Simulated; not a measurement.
**Two states of EuB2Rh2**

```
CELL_PARAMETERS angstrom
0.05110 3.61132 -0.01772
3.57662 0.05110 0.09015
1.70203 1.85319 -4.61764
ATOMIC_POSITIONS crystal
Eu 0.99291 0.00537 0.00569
B 0.34359 0.32162 0.28615
B 0.64181 0.60710 0.72986
Rh 0.77400 0.24516 0.50143
Rh 0.29074 0.77147 0.49976
```

Single point with PBE. Cutoff 420 eV, PAW datasets, 5×5×4 (shifted by 0.5, 0, 0.5 steps) k mesh, gaussian filling (width 0.2439 eV).

State A: Eu1 up (collinear spin). State B: no moments (no spin polarisation).

Compare the two self-consistent states.

State A is lower by 1251.6 meV an atom at zero smearing; in free energy at this smearing B lies +1188.2 meV an atom from A.

| state | free energy (meV/atom) | largest moment in a small sphere (μB) | net moment (μB/cell) | gap on mesh (eV) | pressure (GPa) | largest force (eV/Å) |
| --- | --- | --- | --- | --- | --- | --- |
| A | 0.0 | 6.40 | 6.63 | metal | 46.9 | 4.50 |
| B | 1188.2 | 0.00 | 0.00 | metal | 41.7 | 4.46 |

Origin: a cell with some sites substituted, so it need not be a known compound. Caveats: the k mesh is coarse if the cell is a metal; atoms or cell far from equilibrium; wide smearing; f shells without a U or exact exchange are poorly placed; open f shell without moments.

Timing: of two timed runs behind this (inputs of 5 atoms), the shorter took 77 s of wall time and the longer 92 s, on one thread (processor not recorded). Launch command: `dft run input.yaml --threads 1 --pin off --max-ram 2560MiB --backend cpu --events-out ev --progress --plain --runs-dir out`. The program was a development build.
